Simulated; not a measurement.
Theory: DFT PBE, scalar-relativistic, plane waves, PAW. Cutoff 420 eV, Γ-centred meshes of about 0.25 Å⁻¹ or finer for metals and 0.3 Å⁻¹ for insulators (2π included), Gaussian smearing. No spin polarisation.

All energies are static (0 K, no zero-point motion).

Compare these two cells of In4Te3, each relaxed at this level.

A.

```xyz
14
Lattice="-4.1331 4.1331 6.5154 4.1331 -4.1331 6.5154 4.1331 4.1331 -6.5154" Properties=species:S:1:pos:R:3 pbc="T T T"
In    2.8712    1.2619   -1.9874
In    2.8712    1.2619    1.9874
In    2.8712   -1.2619    8.5028
In    2.8712   -1.2619    4.5280
In    1.2619    2.8712    8.5028
In    1.2619    2.8712    4.5280
In    1.2619    5.3950   -1.9874
In    1.2619    5.3950    1.9874
Te    1.2601    2.8730    0.0000
Te    5.3932    1.2601    0.0000
Te    2.8730    1.2601    6.5154
Te   -1.2601    2.8730    6.5154
Te    0.0000    0.0000    9.7731
Te    0.0000    0.0000    3.2577
```

B.

```xyz
14
Lattice="-4.7883 4.7883 4.7883 4.7883 -4.7883 4.7883 4.7883 4.7883 -4.7883" Properties=species:S:1:pos:R:3 pbc="T T T"
In    0.6860    0.6860    0.6860
In    1.7081    6.4965   -1.7081
In   -0.6860    4.1023    0.6860
In    0.6860   -0.6860    4.1023
In    4.1023    0.6860   -0.6860
In    3.0802    3.0802    3.0802
In    6.4965   -1.7081    1.7081
In   -1.7081    1.7081    6.4965
Te    0.0000    7.1825    1.1971
Te    1.1971    0.0000    7.1825
Te    3.5913    0.0000    2.3942
Te    0.0000    2.3942    3.5913
Te    2.3942    3.5913    0.0000
Te    7.1825    1.1971    0.0000
```

Question: Which form is favoured at zero pressure, and by what margin per atom?

Answer: B is lower, by 48 meV/atom. A has space group I4/mcm (No. 140), 31.8 Å³/atom and no gap on its mesh; B has space group I-43d (No. 220), 31.4 Å³/atom and no gap. Counting Te atoms around In (those within 1.25 times the shortest such distance or 1.15 times the sum of covalent radii, 1.27 where that leaves under three), A has In 5 and B has In 6. In A, In has 1 Te at 3.02 Å, 4 Te at 3.21–3.38 Å, 4 In at 3.41–3.58 Å and 1 In at 3.97 Å; Te on a site of symmetry m2m is surrounded by 2 In at 3.02 Å, 4 In at 3.21 Å and 1 Te at 3.56 Å; Te on a site of symmetry 422 is surrounded by 8 In at 3.38 Å. In B, In has 3 Te at 3.20 Å, 3 Te at 3.44 Å and 3 In at 3.68 Å; Te is surrounded by 4 In at 3.20 Å and 4 In at 3.44 Å. Both come from trial cells of a structure search, whose lowest cell (R-3m, 31.7 Å³/atom) lies 51 meV/atom below the lower of the two. The part of the Crystallography Open Database at hand lists In4Te3 in space group No. 58, which no cell shown has.

Spin–orbit coupling, which can matter for Te, is left out. Cells relaxed within their symmetry can be saddle points. Some candidate types were left out of the draw beforehand, so a known form may be missing.

Run times: 3 of the runs behind this (PBE cell relaxation; inputs of 7 to 14 atoms) took 4 to 6.9 min of wall time each, on one thread of Intel Xeon 6975P-C (Granite Rapids). Launch command: `dft run input.yaml --threads 1 --pin off --max-ram 2560MiB --backend cpu --events-out ev --progress --plain --runs-dir out`. The hosts were shared with other jobs. The program was a development build.
